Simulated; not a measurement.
NaAlO2, ordered on the rocksalt lattice (R-3m) with 4 atoms a cell, relaxed with r2SCAN in a PAW code. The symmetry is R-3m (No. 166, trigonal); conventional cell a = 2.865 Å, c = 15.841 Å, 9.39 Å³ an atom. Na is surrounded by 6 O at 2.33 Å; Al is surrounded by 6 O at 1.93 Å; O is surrounded by 3 Al at 1.93 Å and 3 Na at 2.33 Å.

The axes x, y and z are those of this cell:
```
Na Al O
1.0
     1.43263    0.82713    5.28048
    -1.43263    0.82713    5.28048
     0.00000   -1.65426    5.28048
Na Al O
1 1 2
Cartesian
  1.4326 0.8271 5.2805
  0.0000 0.0000 7.9207
  0.0000 0.0000 3.6407
  0.0000 0.0000 12.2008
```

Unstrained: The PBE gap is indirect, 5.110 eV (Γ–S₀ (0.29 of the way from Γ) to Γ), below the direct gap of 5.122 eV at Γ. Least and direct gap differ so little that the kind isn't settled. With r2SCAN the valence top lies at Γ–S₀ (0.29 of the way from Γ) and the conduction bottom at Γ, 5.906 eV higher; the smallest vertical gap, at Γ, is 5.914 eV. Least and direct gap differ so little that the kind isn't settled. The HSE06 gap is direct at Γ: 6.862 eV. Meshes: PBE 10×10×10, r2SCAN 10×10×10, HSE06 8×8×8. Strains are changes of length per length, and xy shears are angles. After each strain the atoms were relaxed again with r2SCAN within the symmetry that the strain leaves, so tilts or polar shifts that break it weren't tested; points keep the names that they have in the unstrained zone. No spin polarisation. The prototype was imposed, so other structures may be more stable.

Q: Estimate what isotropic +2.89 % on every length does to the gap.

A: HSE06: the gap goes from 6.862 to 5.934 eV (-0.928 eV); it turns from direct (Γ) to indirect (Γ–S₀ (0.29) → Γ); with HSE06 the top three valence levels at Γ, grouped 2+1 from the top over 247 meV, become 2+1 over 173 meV.

Q: Apply xy shear, engineering strain (angle) +5.27 %. How far does the gap move, against the unstrained cell?

A: HSE06: the gap goes from 6.862 to 6.741 eV (-0.121 eV).

Where an edge lies off the special points, it is a point of the mesh or the k point where a search put PBE's edge or least direct gap, reused for the other functionals, whose own edges may lie a little apart.

The splittings at Γ are without spin-orbit coupling, which regroups them where it is of like size or larger.

Wall time of the runs with 4 atoms in the input: PBE single point, 7.1 s on 2 threads; r2SCAN single point, 15 s on 2 threads; HSE06 single point (3 runs), 67 s to 12 min each on 2 to 4 threads. The processor wasn't recorded. Each time covers all that its run computed. The program was a development build.
